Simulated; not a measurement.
Level of theory: DFT, r²SCAN, scalar-relativistic, no spin polarisation; plane waves to 500 eV with PAW datasets, Γ-centred 10×10×10 mesh, 0.05 eV Gaussian smearing; PAW files: the program's generated set soft_2.

A crystal of composition XCu, relaxed at this level of theory, gives this pattern between 10° and 80°.

Cu Kα1 powder pattern (kinematic, no thermal factors).
2θ (°) (relative intensity): 27.39 (3), 39.12 (100), 56.52 (16), 63.92 (1), 70.88 (32)

Q: Which lattice and cell does the pattern come from?

A: Cubic, space group Pm-3m (No. 221), a = 3.254 Å, b = 3.254 Å, c = 3.254 Å, α = 90.00°, β = 90.00°, γ = 90.00°. The line positions fix the lattice at most, not the space group, and lines under 1 % of the strongest aren't listed; this is the group of the computed cell.

The calculation on XCu, where X is one element, gave:

```
Band gap                                              : zero (metallic)
Density of states at the Fermi level                  : 1.8 states/(eV·atom)
Bader charges                                         : X 1.22; Cu -1.22 e
Formation energy from the elements (0 K, uncorrected) : -0.10 eV/atom
Bulk modulus (Birch–Murnaghan)                        : 126 GPa
Pressure derivative B0′                               : 4.2
```

Sites: X on 1a, Cu on 1b.

Q: Which element is X?
A. Nb
B. Sr
C. Zr
D. Y

A: C. X is Zr, so the compound is ZrCu.

The start was a prototype's sites filled with these elements, not a measured cell.

Timing: 6 of the runs behind this (r2SCAN single point; inputs of 2 atoms) needed 2.3 to 12 s of wall time each (median 2.9 s), on 2 threads of Arm Neoverse V2. Launch command: `dft run input.yaml --threads 2 --pin off --max-ram 2662MiB --backend cpu --events-out ev --progress --plain --runs-dir out`. The hosts were shared with other jobs. The program was a development build.
